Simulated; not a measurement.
NaYbS2: reading a single point

```xyz
4
Lattice="6.8388 0.0000 0.0000 -1.1040 -3.6745 0.0000 0.0000 0.0000 19.4497" Properties=species:S:1:pos:R:3 pbc="T T T"
Yb    6.0890   -1.3876   10.9497
S     4.8239   -1.2904    8.5000
S     1.0166   -0.0692   10.3862
Na    2.4985   -2.4768    9.2235
```

Method: PBEsol, dipole correction along c, collinear spin; PAW, plane waves to 420 eV, 3×5×1 Γ-centred mesh, fermi-dirac occupations (width 0.1 eV), atoms fixed.

No atom carries over 0.3 μB, and the net moment is 0.36 μB a cell; the state need not be the lowest.

(1) Is there a gap?

(2) What is the formation energy?

(3) Which atom feels the largest force, and which way?

(4) Which element gives electrons and which takes them?

(5) Describe some of the short contacts.

Origin: a slab in vacuum, so it need not be a known compound. Caveats: the exchange-correlation potential is rough where the density is thin; the k mesh is coarse if the cell is a metal; atoms or cell far from equilibrium; stress is the mean over slab and vacuum; f levels without a U or exact exchange are poorly placed.

Results:

(1) It is a metal, with about 5.4 states/eV a cell as the mean within 0.25 eV of the Fermi level, mostly Yb f (59 %) and S p (37 %).

(2) -0.54 eV an atom against the elements' usual phases (free molecules for gases, crystals otherwise, with no correction for O₂ or N₂), so it is bound against them; other compounds may still compete. Relaxing would lower it.

(3) The largest is on Yb1: 3.33 eV/Å, components (-2.79, -1.45, -1.10). It makes 145° with the line to a nearest neighbour, S3 at 2.27 Å, pointing away from it.

(4) Bader charges in e: Na +0.84, Yb +1.37, S -1.26 to -0.95. In the mean Yb gives up most and S takes most.

(5) Yb–S at 2.27 Å: least valence density 0.72 e/Å³ and ELF 0.34 there. S–Na at 2.71 Å: least valence density 0.12 e/Å³ and ELF 0.04 there. These are pseudo-fields; inside the PAW spheres they differ from the all-electron ones.

Cost: the run behind this (4 atoms in its input) took 84 s (wall time) on one thread (processor not recorded). The program was a development build.
